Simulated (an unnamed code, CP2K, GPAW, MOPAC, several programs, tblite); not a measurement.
# SnGeTe2 from cheap methods to r2SCAN

Aim: run SnGeTe2 through methods of unlike cost and see what each gets.

Computed with MOPAC, tblite, CP2K, GPAW, the unnamed code (versions at each run) (no spin polarisation, static lattice; gaps from single points on the cell relaxed beforehand with r²SCAN, unless a step's input says otherwise).

### 1 The structure to begin with

Symmetry: R-3m, No. 166, trigonal system. The conventional cell has a = 4.362 Å, b = 4.362 Å, c = 21.444 Å, α = 90.00°, β = 90.00°, γ = 120.00°. Ge (site symmetry -3m) is surrounded by 6 Te at 3.02 Å. Sn (site symmetry -3m) is surrounded by 6 Te at 3.16 Å. Te (site symmetry 3m) is surrounded by 3 Ge at 3.02 Å and 3 Sn at 3.16 Å.

As a file:

```cif
data_structure
_symmetry_space_group_name_H-M 'R-3m:H'
_symmetry_Int_Tables_number 166
_cell_length_a 4.3619
_cell_length_b 4.3619
_cell_length_c 21.4438
_cell_angle_alpha 90.000
_cell_angle_beta 90.000
_cell_angle_gamma 120.000
_cell_volume 353.34
loop_
_atom_site_label
_atom_site_type_symbol
_atom_site_symmetry_multiplicity
_atom_site_Wyckoff_symbol
_atom_site_fract_x
_atom_site_fract_y
_atom_site_fract_z
_atom_site_occupancy
Ge1 Ge 3 a 0.00000 0.00000 0.00000 1
Sn1 Sn 3 b 0.66667 0.33333 0.83333 1
Te1 Te 6 c 0.33333 0.66667 0.92246 1
```

The structure type (ordered alloy on rocksalt lattice) is imposed and need not be the compound's stable one.

**Question.** The methods are PM6, PM7, GFN1-xTB (tblite), PBE/DZVP, PBE/single-zeta, PBE/SZV, coarse PBE, GLLB-SC, PBE, r2SCAN. What gap does r2SCAN give on this cell, and which other methods (full PBE left aside) come nearest to r2SCAN and farthest in gap, volume and bulk modulus?

```
                                               quantity                                                     value
                                                 r2SCAN                     gap 0.25 eV, 29.44 Å³/atom, B₀ 49 GPa
         gap: nearest and farthest of the other methods  PBE/DZVP, coarse PBE (about 0.01 eV off); PM7 (+4.16 eV)
      volume: nearest and farthest of the other methods                      PBE/DZVP (+3.5 %), PBE/SZV (+11.1 %)
bulk modulus: nearest and farthest of the other methods                           PBE/SZV (-1 %), PBE/DZVP (-9 %)
```

In words: For the gap (full PBE left aside), PBE/DZVP, coarse PBE tie for nearest to r2SCAN; PM7 is farthest. For the volume, of the 2 methods compared (full PBE left aside), PBE/DZVP comes nearest to r2SCAN and PBE/SZV is farthest. Among the 2 methods compared for the bulk modulus (full PBE left aside), PBE/SZV is nearest to r2SCAN and PBE/DZVP farthest. A minimal basis or a coarse cutoff and mesh shifts results by its own error, so closeness to r2SCAN can be chance. Cluster runs see only the k-points that fold onto the zone centre, so their gaps can miss the band edges. GLLB-SC is compared with its derivative discontinuity added. No volume is given for PM6, PM7, GFN1-xTB (tblite), PBE/single-zeta, coarse PBE, which can hide a larger miss. CPU times on this cell: r2SCAN (42 s). GFN1-xTB (tblite) disagrees with r2SCAN even on whether there is a gap. r2SCAN is a yardstick, not the truth: it usually gives gaps below the measured ones. Spin-orbit coupling is left out throughout, and with elements this heavy it can close so small a gap.

Hardware used for the timed runs behind this: 1 to 2 threads of Arm Neoverse V1. The hosts were shared, and the unnamed code was a development build.
